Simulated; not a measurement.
Start of a relaxation of SiGe5:

```
Si Ge
1.0
    -1.98700    5.96100    2.81000
     1.98700   -5.96100    2.81000
     1.98700    5.96100   -2.81000
Si Ge
1 5
Direct
  0.00000 0.00000 0.00000
  0.66667 0.00000 0.66667
  0.08333 0.25000 0.83333
  0.33333 0.00000 0.33333
  0.41667 0.25000 0.16667
  0.75000 0.25000 0.50000
```

Method: DFT PBE, scalar-relativistic, plane waves, PAW. Cutoff 420 eV, Gaussian smearing, Γ-centred meshes. Cell and atoms relax first on a coarse mesh, the cell is then made exact in the group found at 0.06 to 0.08 Å, and last on a converged mesh; the steps can't lower the symmetry of their start. No spin polarisation.

A guess keeps its type if space group and coordination stay and the shape of the cell changes little (axis ratios within about 15 %, angles within 6°); the volume may change.

Question: Will the relaxed cell still be of the starting type?

Answer: It keeps its type. The symmetry stays Imm2 (No. 44). The volume per atom grows by 4.5 %, from 22.2 to 23.2 Å³. The shortest distance goes from 2.43 Å (Si–Ge and Ge–Ge) to 2.43 Å (Si–Ge). Counting neighbours within 15 % of an atom's shortest distance, the start has Ge 4, Si 4 and the end Ge 4, Si 4.

The last run used a 12×12×12 mesh for its 6-atom cell and Gaussian smearing of 0.01 eV. A later test with randomly moved atoms came back to the same energy, though modes that don't fit the test's cell weren't probed.

Run times: of two of the runs behind this (PBE cell relaxation; inputs of 6 atoms), the shorter took 61 s of wall time and the longer 18 min, on one thread of Arm Neoverse V2. Launch command: `dft run input.yaml --threads 1 --pin off --max-ram 2560MiB --backend cpu --events-out ev --progress --plain --runs-dir out`. The hosts were shared, so the times are rough. The program was a development build.
